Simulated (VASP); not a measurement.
# Mg2Ge in VASP: how settings move the PBE single point, part 2 of 2

VASP 6.6.1, plane waves, PAW; reference level PBE.

## Step 5: Variant 3

The input, INCAR:

```
SIGMA = 0.020000
GGA = PE
PREC = Accurate
IBRION = -1
ISIF = 2
ISMEAR = -1
NBANDS = 16
NELM = 120
NSW = 0
LCHARG = .FALSE.
LWAVE = .FALSE.
LREAL = .FALSE.
EDIFF = 1e-08
LASPH = .FALSE.
ENCUT = 400
```

The input, KPOINTS:

```
KPOINTS created by Atomic Simulation Environment
0
Gamma
8 8 8
0 0 0
```

The input, POSCAR:

```
Ge Mg
 1.0000000000000000
     0.0000000000000000    3.1831012375449625    3.1831012375449625
     3.1831012375449625   -0.0000000000000000    3.1831012375449625
     3.1831012375449625    3.1831012375449625   -0.0000000000000000
 Ge  Mg
   1   2
Cartesian
 -0.0000000000000000  0.0000000000000000  0.0000000000000000
  1.5915506187724813  1.5915506187724813  1.5915506187724813
  4.7746518563174440  4.7746518563174440  4.7746518563174440
```

On the command line:

```
$ mpirun -np 1 vasp_std
```

Printed to the terminal (iteration lines stand in OSZICAR):

```text
POSCAR found type information on POSCAR GeMg
 POSCAR found :  2 types and       3 ions
 LDA part: xc-table for (Slater+PW92), standard interpolation
 POSCAR, INCAR and KPOINTS ok, starting setup
 FFT: planning ... GRIDC
 FFT: planning ... GRID_SOFT
 FFT: planning ... GRID
 WAVECAR not read
 entering main loop
```

OSZICAR:

```text
N       E                     dE             d eps       ncg     rms          rms(c)
DAV:   1     0.793875067551E+02    0.79388E+02   -0.77378E+03  1000   0.162E+03
DAV:   2     0.171808944223E+01   -0.77669E+02   -0.74890E+02  1040   0.371E+02
DAV:   3    -0.855754764292E+01   -0.10276E+02   -0.10255E+02  1160   0.848E+01
DAV:   4    -0.882381816882E+01   -0.26627E+00   -0.26624E+00  1080   0.141E+01
DAV:   5    -0.882949256114E+01   -0.56744E-02   -0.56743E-02  1224   0.227E+00    0.326E+00
DAV:   6    -0.843245766809E+01    0.39703E+00   -0.44211E-01  1136   0.349E+00    0.170E+00
DAV:   7    -0.835111045409E+01    0.81347E-01   -0.24702E-01  1152   0.304E+00    0.543E-01
DAV:   8    -0.835216556430E+01   -0.10551E-02   -0.19873E-02  1192   0.199E+00    0.126E-01
DAV:   9    -0.835200734268E+01    0.15822E-03   -0.15359E-03  1216   0.635E-01    0.300E-02
DAV:  10    -0.835202811546E+01   -0.20773E-04   -0.85703E-05  1040   0.577E-02    0.114E-02
DAV:  11    -0.835203534721E+01   -0.72318E-05   -0.15077E-05  1032   0.297E-02    0.377E-03
DAV:  12    -0.835203551155E+01   -0.16434E-06   -0.16017E-06  1280   0.125E-02    0.111E-03
DAV:  13    -0.835203537867E+01    0.13288E-06   -0.16246E-07  1040   0.296E-03    0.282E-04
DAV:  14    -0.835203533134E+01    0.47328E-07   -0.63976E-09   976   0.656E-04    0.138E-04
DAV:  15    -0.835203532386E+01    0.74842E-08   -0.11999E-09   576   0.241E-04
   1 F= -.83520353E+01 E0= -.83520031E+01  d E =-.643736E-04
```

Parts of OUTCAR:

```text
k-points           NKPTS =     29   k-points in BZ     NKDIM =     29   number of bands    NBANDS=     16

   NELECT =      18.0000    total number of electrons

   dimension x,y,z NGX =    30 NGY =   30 NGZ =   30
   dimension x,y,z NGXF=    60 NGYF=   60 NGZF=   60

  energy-cutoff  :      400.00
  volume of cell :       64.50
      direct lattice vectors                 reciprocal lattice vectors
     0.000000000  3.183101238  3.183101238    -0.157079515  0.157079515  0.157079515
     3.183101238  0.000000000  3.183101238     0.157079515 -0.157079515  0.157079515
     3.183101238  3.183101238  0.000000000     0.157079515  0.157079515 -0.157079515

 k-points in reciprocal lattice and weights: KPOINTS created by Atomic Simulation Env
   0.00000000  0.00000000  0.00000000       0.002
   0.12500000  0.00000000  0.00000000       0.016
   0.25000000  0.00000000  0.00000000       0.016
   0.37500000  0.00000000  0.00000000       0.016
   0.50000000  0.00000000  0.00000000       0.008
   0.12500000  0.12500000  0.00000000       0.012
   0.25000000  0.12500000  0.00000000       0.047
   0.37500000  0.12500000  0.00000000       0.047
[... 21 more k-points ...]

 E-fermi :   3.6458

 k-point     1 :       0.0000    0.0000    0.0000
  band No.  band energies     occupation
      1     -20.1066      2.00000
      2     -20.1066      2.00000
      3     -20.1066      2.00000
      4     -20.0877      2.00000
      5     -20.0877      2.00000
      6      -6.2053      2.00000
      7       3.5763      1.93989
      8       3.5763      1.93986
      9       3.5763      1.93986
     10       4.6640      0.00000
     11       6.4151      0.00000
     12       6.4151      0.00000
     13       6.4151      0.00000
     14       9.6982      0.00000
     15       9.6982      0.00000
     16       9.7948      0.00000

 k-point     2 :       0.1250    0.0000    0.0000
  band No.  band energies     occupation
      1     -20.1064      2.00000
      2     -20.1063      2.00000
      3     -20.1063      2.00000
      4     -20.0876      2.00000
      5     -20.0876      2.00000
      6      -6.0747      2.00000
      7       2.2324      2.00000
      8       3.4184      1.99998
      9       3.4184      1.99998
     10       5.2600      0.00000
     11       6.6934      0.00000
     12       6.6934      0.00000
     13       6.9003      0.00000
     14       8.9003      0.00000
     15       8.9003      0.00000
     16      10.1118      0.00000

 k-point     3 :       0.2500    0.0000    0.0000
  band No.  band energies     occupation
      1     -20.1065      2.00000
      2     -20.1059      2.00000
      3     -20.1059      2.00000
      4     -20.0874      2.00000
      5     -20.0874      2.00000
      6      -5.7091      2.00000
      7       0.5655      2.00000
      8       3.1296      2.00000
      9       3.1296      2.00000
     10       5.0140      0.00000
     11       6.8487      0.00000
     12       6.8487      0.00000
     13       8.3964      0.00000
     14       8.8699      0.00000
     15       8.8699      0.00000
     16       9.5184      0.00000

[... the tables of k-points 4 to 29 left out ...]

  Total        0.4384838      0.4384838      0.4384838     -0.0000000     -0.0000000     -0.0000000
  in kB       10.8913779     10.8913779     10.8913779     -0.0000000     -0.0000000     -0.0000000
  external PRESSURE =      10.8913779 kB  Pullay stress =       0.0000000 kB

 POSITION                                       TOTAL-FORCE (eV/Angst)
 -----------------------------------------------------------------------------------
      0.00000      0.00000      0.00000         0.000000      0.000000      0.000000
      1.59155      1.59155      1.59155        -0.000000     -0.000000     -0.000000
      4.77465      4.77465      4.77465         0.000000      0.000000      0.000000
 -----------------------------------------------------------------------------------
    total drift:                                0.000000     -0.000000     -0.000000

  FREE ENERGIE OF THE ION-ELECTRON SYSTEM (eV)
  ---------------------------------------------------
  free  energy   TOTEN  =        -8.3520353239 eV

  energy  without entropy=       -8.3519709503  energy(sigma->0) =       -8.35200314
```

Wall time 17 s (1 MPI rank of Intel Xeon Platinum 8488C, shared host); peak memory 0.17 GiB.

Changed: EDIFF = 1e-08, LASPH = .FALSE., ENCUT = 400. The run ends normally. Against the reference the energy moves by +0.1 meV/atom.

## Step 6: Variant 4

The input, INCAR:

```
ENCUT = 520.000000
SIGMA = 0.020000
EDIFF = 1.00e-07
GGA = PE
PREC = Accurate
IBRION = -1
ISIF = 2
ISMEAR = -1
NBANDS = 16
NSW = 0
LASPH = .TRUE.
LCHARG = .FALSE.
LWAVE = .FALSE.
LREAL = .FALSE.
NELM = 74
```

The input, KPOINTS:

```
KPOINTS created by Atomic Simulation Environment
0
Gamma
8 8 8
0 0 0
```

The input, POSCAR:

```
Ge Mg
 1.0000000000000000
     3.1831010000000002   -0.0000000000000000    3.1831010000000002
     0.0000000000000000    3.1831010000000002    3.1831010000000002
     3.1831010000000002    3.1831010000000002   -0.0000000000000000
 Ge  Mg
   1   2
Cartesian
 -0.0000000000000000  0.0000000000000000  0.0000000000000000
  1.5915505000000001  1.5915505000000001  1.5915505000000001
  4.7746515000000000  4.7746515000000000  4.7746515000000000
```

On the command line:

```
$ mpirun -np 1 vasp_std
```

Standard output, without the iteration lines:

```text
-----------------------------------------------------------------------------
|                                                                             |
|     EEEEEEE  RRRRRR   RRRRRR   OOOOOOO  RRRRRR      ###     ###     ###     |
|     E        R     R  R     R  O     O  R     R     ###     ###     ###     |
|     E        R     R  R     R  O     O  R     R     ###     ###     ###     |
|     EEEEE    RRRRRR   RRRRRR   O     O  RRRRRR       #       #       #      |
|     E        R   R    R   R    O     O  R   R                               |
|     E        R    R   R    R   O     O  R    R      ###     ###     ###     |
|     EEEEEEE  R     R  R     R  OOOOOOO  R     R     ###     ###     ###     |
|                                                                             |
|     ERROR: the triple product of the basis vectors is negative exchange     |
|     two basis vectors                                                       |
|                                                                             |
|       ---->  I REFUSE TO CONTINUE WITH THIS SICK JOB ... BYE!!! <----       |
|                                                                             |
 -----------------------------------------------------------------------------

1
```

Wall time 0.7 s (1 MPI rank of Intel Xeon Platinum 8488C, shared host).

Changed: another POSCAR. VASP stops before the first electronic step. Its message: «ERROR: the triple product of the basis vectors is negative exchange two basis vectors ---->  I REFUSE TO CONTINUE WITH THIS SICK JOB ... BYE!!! <----
»

The three cell vectors form a left-handed set: their triple product is negative.

Remedy: swap two vectors, with the matching coordinates.

## Step 7: Comparison

This closing draws on all 2 parts.

| run | changed | ending | energy change (meV/atom) | pressure (GPa) | gap on the mesh (eV; negative: overlap) | electronic steps | time | usable |
| --- | --- | --- | --- | --- | --- | --- | --- | --- |
| ref. | – | converged | 0 | 1.2 | 0.14 | 13 | 26 s | yes |
| 1 | LASPH = .FALSE., NELM = 71 | converged | 0.0 | 1.2 | 0.14 | 13 | 22 s | yes |
| 2 | NELMDL = -12, NELM = 79 | converged | 0.0 | 1.2 | 0.14 | 21 | 34 s | yes |
| 3 | EDIFF = 1e-08, LASPH = .FALSE., ENCUT = 400 | converged | 0.1 | 1.1 | 0.14 | 15 | 17 s | yes |
| 4 | another POSCAR | refused | – | – | – | – | 0.7 s | no |

Of 4 altered inputs, 1 gave no result, 3 gave usable results. Among the usable ones with comparable energies, «EDIFF = 1e-08, LASPH = .FALSE., ENCUT = 400» moves the energy most, by 0.1 meV/atom.
